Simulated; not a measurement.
The system is TiAs.

```
Ti As
1.0
     3.58633    0.00000    0.00000
     0.00000    3.58633    0.00000
     0.00000    0.00000    2.80932
Ti As
1 1
Direct
  0.00000 0.00000 0.00000
  0.50000 0.50000 0.00000
```

The cell was built by a generator and needn't be a form met in nature.

A run of the program on this cell left the log below. Logs are shortened: lines on timing, memory, paths and dates and some standing lists are left out, and cuts for length are marked.

```text
Warning: RAYON_NUM_THREADS=2 ignored (pool sized by the plan → 2); use --threads N
Engine: dft, aarch64-unknown-linux-gnu
Pseudopotentials: kind: paw
Pseudopotential: Ti, paw, valence charge 12, recommended cutoff 420 eV (normal), Ti.paw
Pseudopotential: As, paw, valence charge 15, recommended cutoff 420 eV (normal), As.paw
Functional definition: PBE
  parameter kappa = 0.804
  parameter beta = 0.06672455060314922
  exchange = pbe_x(kappa = kappa, mu = beta*pi^2/3)
  correlation = pbe_c(beta = beta)
Crystal: 2 atoms, lattice volume = 36.133 Å³
Basis set: ecut = 420 eV, 717 PW (Γ), exchange–correlation on 48×48×40 points (8 copies of the dense FFT grid, shifted against one another)
Bands: 18, of which v1, the nominal top of the filled ones, is band 14 counted from 1 (13 counted from 0)
Symmetry: 16 space group operations
Space group: P4/mmm (ITA 123), of the structure as read, at distance tolerance 3.3e-5 Å
k-points: 75 of 576
Non-local potential: Ti, projectors of the file, l = 0: 3, l = 1: 2, l = 2: 3, l = 3: 1
Non-local potential: As, projectors of the file, l = 0: 2, l = 1: 2, l = 2: 3, l = 3: 1
PAW form: soft (Blöchl's): semilocal exchange-correlation on the pseudo side does not see the compensation charge
PAW one-centre angular grid: Ti, 590 points (default); XC on 64 Gauss nodes
PAW one-centre angular grid: As, 590 points (default); XC on 64 Gauss nodes
Initial density: superposition of atomic densities (neutral atoms: chi_scale 0, normalization atom), corrected by the library's trained network
Initial wavefunctions: pseudopotential atomic-orbital guess
Functional: x = pbe(κ = 0.804, μ = 0.2195149727645171), c = pbe(β = 0.06672455060314922)
SCF iter   1: F=—  HF=-7356.244249 eV  |F-HF|=—  |Δ(HF+E_count)|=         —  Δρ=4.48e-3  dr2=6.52e-3  ethr=1.77e-3  ⟨swp⟩=5.9  Hψ=5807  notcnv=0
preconditioner: auto → Kerker (q_TF=auto, 2.599 Å⁻¹)  [metal: Δε(μ)=0.012 eV  Ē_g=6.551 eV  σ=0.020 eV  W_gap=0.33  n_scr=10 (ndim 8)  ℏωp=18.5 eV  f_vac=0.000  D(μ)=3.55/eV (n_scr^D=46)]
SCF iter   2: F=—  HF=-7356.243569 eV  |F-HF|=—  |Δ(HF+E_count)|=   6.80e-4  Δρ=2.60e-3  dr2=2.49e-3  ethr=2.42e-5  ⟨swp⟩=2.3  Hψ=2520  notcnv=0  defer=25
SCF iter   3: F=—  HF=-7356.243386 eV  |F-HF|=—  |Δ(HF+E_count)|=   1.83e-4  Δρ=6.40e-4  dr2=2.62e-4  ethr=9.24e-6  ⟨swp⟩=2.0  Hψ=2413  notcnv=0  defer=25
SCF iter   4: F=—  HF=-7356.243222 eV  |F-HF|=—  |Δ(HF+E_count)|=   1.64e-4  Δρ=2.64e-4  dr2=2.20e-5  ethr=9.72e-7  ⟨swp⟩=2.0  Hψ=2198  notcnv=0  defer=25
SCF iter   5: F=—  HF=-7356.243295 eV  |F-HF|=—  |Δ(HF+E_count)|=   7.34e-5  Δρ=5.18e-5  dr2=5.97e-7  ethr=8.16e-8  ⟨swp⟩=2.0  Hψ=2252  notcnv=0  defer=25
SCF iter   6: F=-7356.243295 eV  HF=-7356.243295 eV  |F-HF|=1.16e-8  |Δ(HF+E_count)|=   3.37e-7  Δρ=1.40e-5  dr2=6.58e-8  ethr=3.70e-10  ⟨swp⟩=9.9  Hψ=10407  notcnv=0
SCF 1 converged in 6 iterations: F = -7356.243295 eV  dr2 = 6.58e-8
  Residual-converged pass: ⟨swp⟩=1.0  Hψ=1651  notcnv=0  max |occ|·‖R‖ = 7.0e-9 eV (tolerance 1.0e-8 eV)  dr2=6.58e-8  dr2_onsite=2.98e-8  max |Δocc| = 2.8e-10
  greatest PAW one-centre occupation: 0.999 electrons in one spin orbital (limit 2), on the As atom at site 1 (counted from 0), in its partial waves of l = 2
SCF converged after 6 iterations
Free energy (F): -7356.243295 eV
Harris-Foulkes:  -7356.243295 eV  (|F-HF|=1.16e-8)
Internal energy: -7356.242485 eV  (E = F + TS)
E sigma→0 (E₀):  -7356.242890 eV
Entropy (-TS):   -0.000810 eV (-0.405 meV/atom)
Fermi energy:    13.195996 eV
--- Per-component energies (eV) ---
  E_band       = -357.893918
  E_kinetic    = 378.450619
  E_local      = -2397.508534  (includes V_loc(G=0)·N_el)
  E_nonlocal   = -661.336117
  E_hartree    = 1232.382379
  E_xc         = -177.902346
  E_vxc        = -202.860076  (∫ρ·V_xc dr)
  E_paw        = -2883.221703  (= ΣΔE_a)
  E_vpaw       = 60.602988  (= ΣTr[D̂ρ^β])
  E_aug_tail   = 0.000144  (compensation charges beyond the density's cutoff)
  E_ewald      = -2847.106926
  E_smearing   = -0.000810  (= −TS)
  E_closure    = -0.000000  (closes the sum)
  Σ components = -7356.243295   (vs F -7356.243295, Δ=0.00e0)
--- Forces (eV/Å), atoms counted from 1 ---
  atom   1  Ti     0.00000000     0.00000000     0.00000000
  atom   2  As     0.00000000     0.00000000     0.00000000
  max |Σ_I F_I| component: 6.90e-31 eV/Å
--- Stress (GPa, compression-positive) ---
        4.165042       0.000000       0.000000
        0.000000       4.165042       0.000000
        0.000000       0.000000       6.534091
  P = ⅓ Tr σ = 4.9547 GPa (49.547 kbar)
--- Band table (eV; the first three rows and the last of 75) ---
  k-point 0: bands = ["-43.9651", "-22.6452", "-22.5463", "-22.5463", "-22.4619", "-22.4377", "-20.3137", "-20.3137", "-19.8691", "-0.1803", "11.4512", "11.5576", "11.7997", "11.7997", "13.4328", "15.2959", "15.2959", "16.5902"]
  k-point 1: bands = ["-43.9581", "-22.6375", "-22.5487", "-22.5487", "-22.4617", "-22.4375", "-20.3076", "-20.3076", "-19.9263", "0.0264", "11.5619", "11.6783", "11.9333", "11.9333", "13.4776", "15.0893", "15.0893", "15.8161"]
  k-point 2: bands = ["-43.9405", "-22.6180", "-22.5548", "-22.5548", "-22.4611", "-22.4368", "-20.2923", "-20.2923", "-20.0696", "0.6261", "11.1159", "11.8607", "12.2910", "12.2910", "13.5937", "14.6230", "14.6230", "14.6394"]
  k-point 74: bands = ["-43.9009", "-22.5792", "-22.5676", "-22.5676", "-22.4592", "-22.4270", "-20.3200", "-20.3088", "-20.3088", "3.5905", "9.3336", "10.7359", "10.7359", "11.8521", "11.8521", "14.9810", "15.2082", "16.0330"]
```

What input gives this log?

Single point with PBE, no spin polarisation. The files as run (others can give the same):

input.yaml
```yaml
crystal:
  lattice:
    - [3.58633, 0.0, 0.0]
    - [0.0, 3.58633, 0.0]
    - [0.0, 0.0, 2.80932]
  atoms:
    - { symbol: Ti, position: [0.0, 0.0, 0.0] }
    - { symbol: As, position: [0.5, 0.5, 0.0] }
hamiltonian:
  xc: pbe
  pseudopotentials: { kind: paw }
kpoints:
  mp_grid: { grid: [8, 8, 9] }
scf:
  occupations: { method: gaussian, width: 0.02 }
output:
  forces: true
  stress: true
  eigenvalues: true
  write_density: true
  write_potential: true
  elf: true
  volumetric_format: npy
```

Potentials or basis: built-in PAW.
The run is started by
```console
$ dft run input.yaml --threads 2 --pin off --max-ram 5632MiB --backend cpu --events-out ev --progress --plain --runs-dir out
```

Cost: the PBE single point behind this (2 atoms in its input) took 1.5 s of wall time on 2 threads of Arm Neoverse V2, with a peak memory of 0.34 GiB. The host was shared with other jobs. The program was a development build.
